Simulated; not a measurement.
A relaxed cell of Sn₃GeTe₄ is given with its symmetry left out. The cell was found from a structure generator's guess, not taken from experiment.

All numbers below come from an electronic-structure code, DFT PBE, scalar-relativistic, plane waves, PAW. Cutoff 420 eV, Γ-centred mesh, Gaussian smearing, no spin polarisation.

```cif
data_structure
_symmetry_space_group_name_H-M 'P 1'
_symmetry_Int_Tables_number 1
_cell_length_a 6.3202
_cell_length_b 6.3202
_cell_length_c 6.3202
_cell_angle_alpha 90.000
_cell_angle_beta 90.000
_cell_angle_gamma 90.000
_cell_volume 252.47
loop_
_atom_site_label
_atom_site_type_symbol
_atom_site_fract_x
_atom_site_fract_y
_atom_site_fract_z
_atom_site_occupancy
Sn1 Sn 0.00000 0.00000 0.50000 1
Sn2 Sn 0.50000 0.00000 0.00000 1
Sn3 Sn 0.00000 0.50000 0.00000 1
Ge1 Ge 0.50000 0.50000 0.50000 1
Te1 Te 0.50000 0.50000 0.00000 1
Te2 Te 0.00000 0.50000 0.50000 1
Te3 Te 0.50000 0.00000 0.50000 1
Te4 Te 0.00000 0.00000 0.00000 1
```

Formation energies are uncorrected and refer to the elements' standard structures at the same level. The references include grey tin.

(1) Find its symmetry and describe it.

(2) What is its formation energy per atom?

(3) Is it a metal?

Results:

(1) Pm-3m (No. 221), with Sn and Ge ordered on rock salt sites. Conventional cell: a = 6.320 Å. Sn is surrounded by 6 Te at 3.16 Å; around Ge lie 6 Te at 3.16 Å; Te on a site of symmetry 4/mmm is surrounded by 2 Ge at 3.16 Å and 4 Sn at 3.16 Å; Te on a site of symmetry m-3m is surrounded by 6 Sn at 3.16 Å.

(2) −0.212 eV/atom. A negative formation energy is needed for stability but isn't enough: competing phases decide.

(3) No, the gap on the 6×6×6 mesh is 0.19 eV.

The last run used a 6×6×6 mesh for its 8-atom cell and Gaussian smearing of 0.01 eV. These runs have no spin–orbit coupling, which can matter for Te. Kohn–Sham gaps at this level usually fall short of measured ones. The missing spin–orbit coupling can work the other way here. The reference form of Te is held partly by dispersion forces, which this level lacks. Small gaps are read on the mesh alone, and bands can cross between its points. A structure relaxed within its symmetry needn't be a true minimum.

Wall-clock times with 8 atoms in the input, where recorded: PBE single point, 22 s; PBE cell relaxation, 3.9 min. They ran on one thread of Intel Xeon at 2.5 GHz (Skylake/Cascade Lake). Launch command: `dft run input.yaml --threads 1 --pin off --max-ram 2560MiB --backend cpu --events-out ev --progress --plain --runs-dir out`. The times give a sense of scale, and aren't a controlled comparison. The hosts were shared with other jobs. The program was a development build.
